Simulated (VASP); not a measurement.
Here is a VASP 6.6.1 calculation.

The input POSCAR:

```
HfS2
1.0
    0.0000000000      3.1924491062      3.1924491062
    3.1924491062      0.0000000000      3.1924491062
    3.1924491062      3.1924491062      0.0000000000
Hf S
1 2
Direct
    0.0000000000      0.0000000000      0.0000000000
    0.2500000000      0.2500000000      0.2500000000
    0.7500000000      0.7500000000      0.7500000000
```

Contents of INCAR.step1:

```
SYSTEM = HfS2
PREC     = Accurate       ! precision mode
ENCUT    = 520            ! plane-wave cutoff, eV
EDIFF    = 1E-5           ! SCF threshold, eV
ISMEAR   = -1             ! smearing method
SIGMA    = 0.02           ! smearing width, eV
LREAL    = .False.        ! projectors in reciprocal space
LASPH    = .True.         ! aspherical terms in the spheres
NELM     = 100            ! most SCF steps
ALGO     = Normal         ! electronic algorithm
ISIF     = 2              ! what is computed and relaxed
LWAVE    = .True.         ! write WAVECAR
LCHARG   = .False.        ! write CHGCAR
GGA      = PE             ! functional
NBANDS   = 18             ! bands
```

INCAR.step2

```
SYSTEM = HfS2
PREC     = Accurate       ! precision mode
ENCUT    = 520            ! plane-wave cutoff, eV
EDIFF    = 1E-6           ! SCF threshold, eV
ISMEAR   = -1             ! smearing method
SIGMA    = 0.02           ! smearing width, eV
LREAL    = .False.        ! projectors in reciprocal space
LASPH    = .True.         ! aspherical terms in the spheres
NELM     = 100            ! most SCF steps
ALGO     = Normal         ! electronic algorithm
ISIF     = 2              ! what is computed and relaxed
LWAVE    = .False.        ! write WAVECAR
LCHARG   = .False.        ! write CHGCAR
GGA      = PE             ! functional
LHFCALC  = .True.         ! exact exchange
HFSCREEN = 0.2079         ! screening, 1/A
PRECFOCK = Normal       
ISTART   = 1            
NBANDS   = 18             ! bands
```

The input KPOINTS:

```
regular mesh
0
Gamma
  6 6 6
  0 0 0
```

Potentials or basis: VASP PAW PBE potentials, release 64 (Hf_pv, S).

Command:

```console
$ cat potpaw_PBE.64/Hf_pv/POTCAR potpaw_PBE.64/S/POTCAR > POTCAR
$ cp INCAR.step1 INCAR
$ mpirun -np 1 vasp_std > vasp.out
$ cp INCAR.step2 INCAR
$ mpirun -np 1 vasp_std > vasp.out
```

Question: What does it give for the band gap on the k mesh?

Answer: 0.48 eV, direct.

Question: Estimate the pressure.

Answer: -9.5 GPa.

Caveat: the PAW data sets were made with another functional, which shifts forces and pressure a little; spin-orbit coupling is left out, which moves the levels of the heavy elements. A k mesh can miss the band edges.

Cost: the HSE06 single point behind this (3 atoms in its input) took 53 min of wall time on one MPI rank of Intel Xeon 6975P-C (Granite Rapids). The host was shared with other jobs, which can slow a run.
